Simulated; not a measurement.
**In3Sb2N (ordering on zincblende): the band gap by level of theory**

All numbers come from an electronic-structure code. All values are calculated for a non-magnetic cell, which may be hypothetical.

Structure: In3Sb2N, ordered on the zincblende lattice (P3m1) with 6 atoms a cell, at its r2SCAN minimum. It is trigonal, P3m1 (No. 156); conventional cell a = 4.261 Å, c = 10.726 Å, 28.10 Å³ an atom. N is surrounded by 4 In at 2.14–2.50 Å; Sb is surrounded by 4 In at 2.74–2.86 Å; Sb is surrounded by 4 In at 2.77–2.79 Å; In is surrounded by 3 N at 2.50 Å and 1 Sb at 2.86 Å; In is surrounded by 4 Sb at 2.74–2.79 Å; In is surrounded by 1 N at 2.14 Å and 3 Sb at 2.77 Å.

```cif
data_structure
_symmetry_space_group_name_H-M 'P3m1'
_symmetry_Int_Tables_number 156
_cell_length_a 4.2605
_cell_length_b 4.2605
_cell_length_c 10.7256
_cell_angle_alpha 90.000
_cell_angle_beta 90.000
_cell_angle_gamma 120.000
_cell_volume 168.61
loop_
_atom_site_label
_atom_site_type_symbol
_atom_site_symmetry_multiplicity
_atom_site_Wyckoff_symbol
_atom_site_fract_x
_atom_site_fract_y
_atom_site_fract_z
_atom_site_occupancy
N1 N 1 a 0.00000 0.00000 0.99862 1
Sb1 Sb 1 b 0.33333 0.66667 0.30854 1
Sb2 Sb 1 c 0.66667 0.33333 0.68114 1
In1 In 1 b 0.33333 0.66667 0.04172 1
In2 In 1 c 0.66667 0.33333 0.42106 1
In3 In 1 a 0.00000 0.00000 0.79893 1
```

Relaxed lattice by functional, symmetry kept:
```tsv
functional	k mesh	a (Å)	c (Å)	volume (Å³/atom)
PBE	6×6×2	4.284	10.979	29.08
r2SCAN	6×6×2	4.261	10.726	28.10
```

On this one geometry the levels give:
```tsv
level	k mesh	gap (eV)	kind	edges	least direct gap (eV)	rough cost
PBE	12×12×4	none (overlap 0.62)	–	–	–	60 core-seconds
PBE+SOC	12×12×4	none (overlap 0.35)	–	–	–	5 core-minutes
r2SCAN	12×12×4	none (overlap 0.63)	–	–	–	70 core-seconds
```
All runs use a smearing of 0.02 eV.
Wave cutoffs: 420 eV, 500 eV (r2SCAN).
Points off the special ones are mesh points or PBE's searched band edges, reused at the other levels.
Costs come from shared machines and give only the order; PBE's includes the band path. The runs had 4 threads of Intel(R) Xeon(R) Platinum 8488C (Sapphire Rapids), on a shared host.

r2SCAN gives no gap: the lowest nominally empty band dips 0.63 eV below the top of the last filled one (its bottom at Γ–M (0.40 of the way from Γ), the top at Γ), so the cell is a metal or semimetal at this level. With PBE+SOC the bands overlap by 0.35 eV (counted from 1, band 74 peaks at Γ and band 75 bottoms out at Γ–M (0.40 of the way from Γ)): no gap.

No level opens a gap, but no hybrid is among them, and semilocal functionals can close a real gap.

Only the levels marked +SOC include spin-orbit coupling.
